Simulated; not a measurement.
The calculation used DFT PBE, scalar-relativistic, plane waves, PAW. The screen uses 420 eV, coarse Γ-centred meshes (up to 0.6 Å⁻¹ on the start cell), Gaussian smearing of 0.15 eV, tolerances of 0.08 eV/Å and 0.8 GPa and 16 steps at most, with the symmetry of each start kept. No spin polarisation. Energies are free energies per atom, good to about 0.1 eV/atom between metallic cells, end volumes are rough, and groups of ends are read at 0.1 Å.

Two trial cells of In2SiS5, not yet relaxed:

A.

```
CELL_PARAMETERS angstrom
-3.71980 3.71980 3.87382
3.71980 -3.71980 3.87382
3.71980 3.71980 -3.87382
ATOMIC_POSITIONS crystal
In 0.50000 0.00000 0.50000
In 0.00000 0.50000 0.50000
Si 0.00000 0.00000 0.00000
S 0.00000 0.21342 0.21342
S 0.00000 0.78658 0.78658
S 0.21342 0.00000 0.21342
S 0.78658 0.00000 0.78658
S 0.50000 0.50000 0.00000
```

B.

```
CELL_PARAMETERS angstrom
5.80500 -2.59500 0.00000
5.80500 2.59500 0.00000
-5.80465 0.00000 5.80535
ATOMIC_POSITIONS crystal
In 0.80000 0.80000 0.40000
In 0.20000 0.20000 0.60000
Si 0.00000 0.00000 0.00000
S 0.05000 0.55000 0.90000
S 0.45000 0.95000 0.10000
S 0.25000 0.75000 0.50000
S 0.65000 0.15000 0.70000
S 0.85000 0.35000 0.30000
```

Problem. Which is lower as given, and which after relaxing?

Solution. As given, B is lower by 4.12 eV/atom. Relaxed, B is lower by 1.01 eV/atom, so the order holds. A goes from I4/mmm at 26.8 Å³/atom to I4/mmm at 31.1 Å³/atom and gains 3.59 eV/atom. B goes from C2 at 21.9 Å³/atom to C2 at 26.5 Å³/atom and gains 0.48 eV/atom. The closest pair in A goes from Si–S at 1.59 Å to Si–S at 2.20 Å. The closest pair in B goes from In–S and Si–S at 2.25 Å to Si–S at 2.10 Å. At the end: counting S atoms around In and Si (those within 1.25 times the shortest such distance or 1.15 times the sum of covalent radii, 1.27 where that leaves under three; a plus sign parts nearer from farther groups), A has In 2, Si 4+2 and B has In 4, Si 4.

Of two of the runs behind this (PBE cell relaxation; inputs of 8 atoms), the shorter needed 44 s of wall time and the longer 51 s, on one thread of Arm Neoverse V1. Launch command: `dft run input.yaml --threads 1 --pin off --max-ram 2560MiB --backend cpu --events-out ev --progress --plain --runs-dir out`. The hosts were shared, and the program was a development build.
